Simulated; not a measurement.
**DyAgH₂: from a guess to a relaxed structure**

These are results of an electronic-structure code, DFT PBE, scalar-relativistic, plane waves, PAW, and for the lanthanide a 4f-in-core norm-conserving potential, not measurements. Cutoff 630 eV, Gaussian smearing, Γ-centred meshes. Cell and atoms relax first on a coarse mesh, the cell is then made exact in the group found at 0.06 to 0.08 Å, and last on a converged mesh; the steps can't lower the symmetry of their start. No spin polarisation.

The cell of DyAgH₂ is invented: species swapped into a database cell of LaSb2Au (P4/nmm, No. 129), with Dy on the La sites, H on the Sb sites and Ag on the Au sites. The dimensions are guesses.

```cif
data_structure
_symmetry_space_group_name_H-M 'P4/nmm:1'
_symmetry_Int_Tables_number 129
_cell_length_a 3.6433
_cell_length_b 3.6433
_cell_length_c 8.5678
_cell_angle_alpha 90.000
_cell_angle_beta 90.000
_cell_angle_gamma 90.000
_cell_volume 113.73
loop_
_atom_site_label
_atom_site_type_symbol
_atom_site_symmetry_multiplicity
_atom_site_Wyckoff_symbol
_atom_site_fract_x
_atom_site_fract_y
_atom_site_fract_z
_atom_site_occupancy
Dy1 Dy 2 c 0.50000 0.00000 0.75315 1
Ag1 Ag 2 a 0.00000 0.00000 0.00000 1
H1 H 2 c 0.50000 0.00000 0.16940 1
H2 H 2 b 0.00000 0.00000 0.50000 1
```

Formation energies are uncorrected and refer to the elements' standard structures at the same level (H₂ as a molecule).

**Question.** Which structure results?

**Answer.** The symmetry stays P4/nmm (No. 129). The volume per atom shrinks by 4.3 %, from 14.2 to 13.6 Å³. The shortest distance goes from 2.33 Å (Ag–H) to 2.20 Å (H–H). The ratio c/a of the conventional cell changes by a factor of 0.86. The end is written in a standard setting, so origin, axes and order of atoms can differ from the start's. Conventional cell: a = 3.780 Å, c = 7.613 Å. Dy has 5 H at 2.22–2.29 Å, 4 H at 2.67 Å and 4 Ag at 3.26 Å; around Ag lie 4 Ag at 2.67 Å, 4 Dy at 3.26 Å and 4 H at 3.27 Å; around H on a site of symmetry 4mm lie 4 H at 2.20 Å, 1 Dy at 2.29 Å and 4 Dy at 2.67 Å; around H on a site of symmetry -4m2 lie 4 H at 2.20 Å, 4 Dy at 2.22 Å and 4 H at 2.67 Å.

```
Dy Ag H
1.0
     3.78018    0.00000    0.00000
     0.00000    3.78018    0.00000
     0.00000    0.00000    7.61253
Dy Ag H
2 2 4
Direct
  0.50000 0.00000 0.65181
  0.00000 0.50000 0.34819
  0.00000 0.00000 0.00000
  0.50000 0.50000 0.00000
  0.50000 0.00000 0.35110
  0.00000 0.50000 0.64890
  0.00000 0.00000 0.50000
  0.50000 0.50000 0.50000
```

**Question.** How does it come out in energy, and is it a metal?

**Answer.** The energy over the elements is −0.23 eV/atom and the gap on the 8×8×4 mesh of the 8-atom cell is 0 eV (a metal).

The last run used Gaussian smearing of 0.10 eV. With hydrogen, zero-point motion can shift formation energies by some tens of meV/atom. Symmetry constrained the relaxation, so the result can be a saddle point. Another cell of the same search, in I4_1/amd, lies 94 meV/atom lower, so this cell isn't the stable form at this level.

The lanthanide is trivalent by construction, without f bands, f moments or other valences. The reference runs of the other elements, and any phases without the lanthanide, used 420 eV, which shifts energies against them by under 10 meV/atom. The lanthanide's reference is the lowest of its hcp, dhcp and fcc cells.

Timing: 3 of the runs behind this (PBE cell relaxation; inputs of 8 atoms) took 81 s to 3.2 min of wall time each, on one thread of Arm Neoverse V2. Launch command: `dft run input.yaml --threads 1 --pin off --max-ram 2816MiB --backend cpu --events-out ev --progress --plain --runs-dir out`. The hosts were shared, and the program was a development build.
